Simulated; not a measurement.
Crystal: ZrP.

```
Zr P
1.0
     1.99259   -3.35737    0.00000
     1.99259    3.35737    0.00000
     0.00000    0.00000    3.28988
Zr P
1 1
Direct
  0.00000 0.00000 0.31933
  0.00000 0.00000 0.81533
```

The cell was built by a generator and needn't be a form met in nature.

Program: an electronic-structure code. Alike in all runs: potentials or basis built-in PAW; cell as given; cutoff (eV) 420. Hardware: 2 threads of Arm Neoverse V2, on a shared host.

**Question.** Order these runs on this cell by their wall time, lowest first.
A. task band structure; level PBE; spin SOC, no magnetisation; k mesh 6 × 6 × 6; smearing fermi-dirac 0.05 eV; points for each segment of the path 14
B. task band structure; level LDA; spin off; k mesh 8 × 8 × 8; smearing fermi-dirac 0.05 eV; points for each segment of the path 14
C. task single point; level PBE; spin off; k mesh 8 × 8 × 8; smearing gaussian 0.011 eV

**Answer.** C (3 s), B (7.9 s), A (17 s).
